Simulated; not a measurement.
**Pressure against volume in Ta₅Si**

The structure comes from a proposed guess, relaxed at this level; another structure or a mixture of phases may lie lower.

Computed with DFT PBE, scalar-relativistic, plane waves, PAW. Plane waves to 420 eV, a 10×10×4 mesh through Γ for the 6-atom cell and 0.10 eV Gaussian smearing; no spin polarisation.

```xyz
6
Lattice="3.3717 0.0000 0.0000 0.0000 3.3717 0.0000 0.0000 0.0000 9.1722" Properties=species:S:1:pos:R:3 pbc="T T T"
Ta    1.6858    1.6858    1.3842
Ta    0.0000    0.0000    2.9404
Ta    1.6858    1.6858    7.7879
Ta    0.0000    0.0000    6.2317
Ta    1.6858    1.6858    4.5861
Si    0.0000    0.0000    0.0000
```

The cell was set to several volumes, with shape and atoms relaxed at each where symmetry leaves them free. Pressure is positive in compression, and energies count from the lowest row. No row has a gap on its mesh.

| row | V (Å³/atom) | P (GPa) | ΔE (meV/atom) |
| --- | --- | --- | --- |
| 1 | 15.293 | 31.99 | 187.2 |
| 2 | 15.814 | 22.11 | 99.6 |
| 3 | 16.336 | ? | ? |
| 4 | 16.857 | 6.29 | 9.9 |
| 5 | 17.378 | 0.00 | 0.0 |
| 6 | 17.900 | -5.45 | 9.0 |
| 7 | 18.421 | -10.19 | 34.6 |
| 8 | 19.116 | -15.52 | 90.7 |

Question: Find B = −V·ΔP/ΔV from rows 4 and 6 and from rows 1 and 2, and from the two its slope B′ and its value B0 at zero pressure.

Answer: Rows 4 and 6 give −(16.857 + 17.900)/2 × (-5.45 − (6.29))/(17.900 − 16.857) = 195.6 GPa at a mean pressure of 0.42 GPa. Rows 1 and 2 give −(15.293 + 15.814)/2 × (22.11 − (31.99))/(15.814 − 15.293) = 294.9 GPa at a mean pressure of 27.05 GPa. So B′ = (294.9 − 195.6)/(27.05 − (0.42)) = 3.73 and B0 = 195.6 − 3.73 × (0.42) = 194.0 GPa. A third-order Birch–Murnaghan fit to all the energies gives B0 = 195.2 GPa and B′ = 3.9.

Question: Estimate the pressure and energy of row 3.

Answer: From row 5, V0 = 17.378 × (1 + (0.00)/194.0) = 17.378 Å³/atom. Murnaghan's form P = (B0/B′)·[(V0/V)^B′ − 1] gives (194.0/3.73) × [(17.378/16.336)^3.73 − 1] = 13.49 GPa; the computed pressure is 13.60 GPa, so the estimate is off by -0.11 GPa. The work of compression from row 4, with the mean of the two pressures, gives ΔE = 9.9 + (13.49 + 6.29)/2 × (16.857 − 16.336)/160.2 × 1000 = 42.1 meV/atom (1 eV/Å³ = 160.2 GPa); the computed value is 41.9 meV/atom.

These runs have no spin–orbit coupling, which can matter for Ta. The cell is a metal run without spin; a magnetic state may lie lower. All volumes keep the k mesh of the relaxed cell. A later test with randomly moved atoms came back to the same energy, though modes that don't fit the test's cell weren't probed.

Wall time of the runs with 6 atoms in the input, where recorded: PBE cell relaxation (2 runs), 13 to 64 s each; PBE fixed-volume relaxation (7 runs), 43 to 73 s each. They ran on one thread of Intel Xeon Platinum 8488C (Sapphire Rapids). Launch command: `dft run input.yaml --threads 1 --pin off --max-ram 2560MiB --backend cpu --events-out ev --progress --plain --runs-dir out`. The times give a sense of scale, and aren't a controlled comparison. The hosts were shared, so the times are rough. The program was a development build.
